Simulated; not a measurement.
**Relaxing LuBi in the rocksalt type**

First guess:

```yaml
crystal:
  lattice:
    - [0.00000, 3.18917, 3.18917]
    - [3.18917, 0.00000, 3.18917]
    - [3.18917, 3.18917, 0.00000]
  atoms:
    - { symbol: Lu, position: [0.00000, 0.00000, 0.00000] }
    - { symbol: Bi, position: [0.50000, 0.50000, 0.50000] }
```

Level of theory: DFT, PBE, PAW with the program's default frozen-core files, scalar-relativistic.

Cell and atoms relax within the symmetry of the start on a 10×10×10 k mesh with 0.08 eV Fermi–Dirac smearing.

The start is built from a prototype, known or not as a phase of this compound; the cutoff is 420 eV.

No spin–orbit coupling, which matters for the heavy atoms here.

Problem. What is the pressure of the first guess?

Solution. -3.24 GPa.

Problem. What does it relax to?

Solution. a = 6.235 Å, b = 6.235 Å, c = 6.235 Å, α = 90.00°, β = 90.00°, γ = 90.00° (conventional cell), 30.30 Å³ per atom:
```cif
data_structure
_symmetry_space_group_name_H-M 'Fm-3m'
_symmetry_Int_Tables_number 225
_cell_length_a 6.2353
_cell_length_b 6.2353
_cell_length_c 6.2353
_cell_angle_alpha 90.000
_cell_angle_beta 90.000
_cell_angle_gamma 90.000
_cell_volume 242.43
loop_
_atom_site_label
_atom_site_type_symbol
_atom_site_symmetry_multiplicity
_atom_site_Wyckoff_symbol
_atom_site_fract_x
_atom_site_fract_y
_atom_site_fract_z
_atom_site_occupancy
Lu1 Lu 4 a 0.00000 0.00000 0.00000 1
Bi1 Bi 4 b 0.50000 0.00000 0.00000 1
```

Problem. How much energy does the relaxation release?

Solution. 23 meV/atom.

Cost: the run behind this (2 atoms in its input) took 13 s of wall time on one thread (processor not recorded). The program was a development build.
